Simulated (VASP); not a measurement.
# Si, optimised effective potential: which settings are enough?

Si, Fd-3m (no. 227), 2 atoms in the cell. HF, optimised effective potential; PAW potentials Si_GW (PBE set). VASP 6.6.1.

Wanted: gap of the local potential within 0.05 eV.

POSCAR:
```
Si
1.0
    0.0000000000      2.7218511865      2.7218511865
    2.7218511865      0.0000000000      2.7218511865
    2.7218511865      2.7218511865      0.0000000000
Si
2
Direct
    0.5000000000      0.5000000000      0.5000000000
    0.7500000000      0.7500000000      0.7500000000
```

The series start from Bands NBANDS: 64; k mesh: 3x3x3; Plane-wave cutoff ENCUT (eV): 250. Each series keeps the choices made before it, and each single choice may use up half of a tolerance. Times cover all steps of a run.

## Bands NBANDS

| Bands NBANDS | Gap of the local potential (eV) | Time (s) |
|---|---|---|
| 16 | 1.199 | 18 |
| 32 | 1.200 | 25 |
| 64 | 1.200 | 32 |
| 128 (reference) | 1.199 | 62 |

## k mesh

| k mesh | Gap of the local potential (eV) | Time (s) |
|---|---|---|
| 2x2x2 | 1.031 | 8.7 |
| 3x3x3 | 1.199 | 18 |
| 4x4x4 (reference) | 1.244 | 104 |

## Plane-wave cutoff ENCUT (eV)

| Plane-wave cutoff ENCUT (eV) | Gap of the local potential (eV) | Time (s) |
|---|---|---|
| 200 | 1.242 | 76 |
| 250 | 1.244 | 104 |
| 300 (reference) | 1.242 | 112 |

## Question

The rows run from the loosest to the tightest. For each series: choose the loosest value from which every tighter one stays within half of the tolerance.

## Answer

- Bands NBANDS: 16
- k mesh: 4x4x4, the tightest run, since the next looser one is off by more than half of the tolerance (convergence isn't shown beyond it)
- Plane-wave cutoff ENCUT (eV): 200

## All choices together

| Input | Gap of the local potential (eV) | Time (s) |
|---|---|---|
| start from PBE, otherwise as the series begins (naive) | 1.197 | 22 |
| chosen settings | 1.242 | 76 |
| reference settings throughout | 1.248 | 255 |

The chosen settings stay within the tolerance of the reference run, but the reference itself isn't shown to be converged in: k mesh.

## The input

INCAR.step1:
```
ENCUT = 200
GGA = PE
ISMEAR = 0
LREAL = False
LWAVE = True
PREC = Normal
SIGMA = 0.05
```

INCAR.step2:
```
AEXX = 1.0
AGGAC = 0.0
ALDAC = 0.0
ALGO = Normal
EDIFF = 1E-5
ENCUT = 200
EXXOEP = 1
GGA = PE
ISMEAR = 0
LHFCALC = True
LREAL = False
LVTOT = True
LWAVE = True
NBANDS = 16
NELM = 60
PREC = Normal
PRECFOCK = Normal
SIGMA = 0.05
```

INCAR.step3, as INCAR.step2 but for:
```
- EXXOEP = 1
- LVTOT = True
- LWAVE = True
+ EXXOEP = 2
+ ICHARG = 4
+ LWAVE = False
```

KPOINTS:
```
Automatic mesh
0
Gamma
  4 4 4
  0 0 0
```

Commands (each step's output is kept before the next begins):
```
cat potpaw_PBE.64/Si_GW/POTCAR > POTCAR
cp INCAR.step1 INCAR
mpirun -np 4 vasp_std > vasp.out
cp INCAR.step2 INCAR
mpirun -np 4 vasp_std > vasp.out
cp INCAR.step3 INCAR
mpirun -np 4 vasp_std > vasp.out
```

Limits: The plane-wave cutoff lies under the usual one for these potentials, so absolute numbers hold a basis-set error.

The chosen input took VASP 6.6.1 76 s on 4 cores (Intel Xeon Platinum 8259CL @ 2.50GHz (Skylake/Cascade Lake)), a shared host.

## An input that fails: PREC = Accurate

VASP's message: vaspwave.h5 with a pot dataset required to continue!.

Changes against the starting input:
```
(all steps)
- PREC = Normal
+ PREC = Accurate
```
